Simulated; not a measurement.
# Y (diamond type): a single-point run

Aim: a sound single-point run of Y (diamond type). The structure is shown as the input types it.

Method: DFT, PBE, all-electron LAPW, scalar-relativistic.

1 further run of the same task is left out (set aside as unsound or not needed). Runs told in other sessions of the task aren't counted.

### Step 1. Starting point

It takes space group R-3m (No. 166, trigonal). The conventional cell has a = 4.883 Å, b = 4.883 Å, c = 11.962 Å, α = 90.00°, β = 90.00°, γ = 120.00°. Y (site symmetry 3m) is surrounded by 4 Y at 2.90 to 3.29 Å.

As a file:

```cif
data_structure
_symmetry_space_group_name_H-M 'P 1'
_symmetry_Int_Tables_number 1
_cell_length_a 4.8834
_cell_length_b 4.8834
_cell_length_c 4.8834
_cell_angle_alpha 60.000
_cell_angle_beta 60.000
_cell_angle_gamma 60.000
_cell_volume 82.35
loop_
_atom_site_label
_atom_site_type_symbol
_atom_site_fract_x
_atom_site_fract_y
_atom_site_fract_z
_atom_site_occupancy
Y1 Y 0.91250 0.86250 0.86250 1
Y2 Y 0.08750 0.13750 0.13750 1
```

### Step 2. Input and run

input.yaml reads:

```yaml
crystal:
  lattice:
    - [0.0, 3.4531162769, 3.4531162769]
    - [3.4531162769, 0.0, 3.4531162769]
    - [3.4531162769, 3.4531162769, 0.0]
  atoms:
    - { symbol: "Y", position: [-0.0875, -0.1375, -0.1375] }
    - { symbol: "Y", position: [0.0875, 0.1375, 0.1375] }
kpoints:
  mp_grid: { grid: [8, 8, 8] }
scf:
  occupations: { method: fermi_dirac, width: 0.05 }
  max_iter: 80
hamiltonian:
  xc: pbe
  pseudopotentials: { kind: all_electron, lapw: { basis_error: 0.001 } }
output:
  forces: true
  stress: true
  eigenvalues: true
  populations: true
magnetization:
  spin_polarized: true
  initial_magnetization: 1
```

Started as:

```
dft run input.yaml --threads 1 --pin off --max-ram 2048MiB --backend cpu --events-out ev --progress --plain --runs-dir out
```

**Question.** How will this run end, and is anything wrong with its input?

This run ends as converged, with warnings (seeded moment not kept). Its log warns: «the starting moments were not kept: the SCF closed with an absolute magnetisation of 8.0e-6 μB, where they sum to 1 μB in size (2 sites) ...»

In the input, magnetization.spin_polarized is true; magnetization.initial_magnetization is 1. A typed moment is only a start; here the run ends at the energy of the run without it (within 1 meV an atom), so the result stands.

No remedy is needed.

Of two timed runs behind this (inputs of 2 atoms), the shorter took 14 s of wall time and the longer 42 s, on one thread of Intel Xeon Platinum 8488C (Sapphire Rapids). The hosts were shared, and the program was a development build.
